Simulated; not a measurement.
Theory: DFT PBE, scalar-relativistic, plane waves, PAW. Settings: cutoff 420 eV, Γ-centred meshes spaced at most about 0.3 Å⁻¹, and about 0.25 Å⁻¹ or finer for metals (2π included), Gaussian smearing. No spin polarisation.

These are static total energies at zero pressure.

Problem. Order these relaxed structures of Cd4SbO by energy, lowest first, with the energy over the lowest of them.
A.

Space group I4/mmm (No. 139). a = 5.935 Å, b = 5.935 Å, c = 9.585 Å, α = 90.00°, β = 90.00°, γ = 90.00°
```
atom  site  symmetry       x       y       z
  Cd    4d      -4m2  0.0000  0.5000  0.2500
  Cd    4e       4mm  0.5000  0.5000  0.2912
  Sb    2b     4/mmm  0.5000  0.5000  0.0000
   O    2a     4/mmm  0.0000  0.0000  0.0000
```

B.

Space group F-43m (No. 216). a = 8.066 Å, b = 8.066 Å, c = 8.066 Å, α = 90.00°, β = 90.00°, γ = 90.00°
```json
{"atom": "Cd", "site": "16e", "symmetry": ".3m", "x": "0.3757", "y": "0.1243", "z": "0.8757"}
{"atom": "Sb", "site": "4a", "symmetry": "-43m", "x": "0.0000", "y": "0.0000", "z": "0.0000"}
{"atom": "O", "site": "4c", "symmetry": "-43m", "x": "0.2500", "y": "0.2500", "z": "0.2500"}
```

C.

Space group P-43m (No. 215). a = 5.732 Å, b = 5.732 Å, c = 5.732 Å, α = 90.00°, β = 90.00°, γ = 90.00°
```
atom  site  symmetry       x       y       z
  Cd    4e       .3m  0.2200  0.2200  0.2200
  Sb    1b      -43m  0.5000  0.5000  0.5000
   O    1a      -43m  0.0000  0.0000  0.0000
```

Solution. C (0 meV/atom), A (196 meV/atom), B (316 meV/atom). Counting Cd or Sb atoms around O (for each partner element, those within 1.25 times its shortest distance or 1.15 times the sum of covalent radii, where it is the nearest in units of that sum or under 1.3; the shortest distance is added where it is long for a bond): C has O 4; A has O 2; B has O 12 from 3.3 Å. All come from invented guesses. The lowest form computed isn't among them: it has space group P4/mmm (No. 123), 23.2 Å³/atom and lies 30 meV/atom below the best shown.

Spin–orbit coupling, which can matter for Sb, is left out. Cells relaxed within their symmetry can be saddle points. Some types were kept out of the candidates beforehand, so the set may lack a known form.
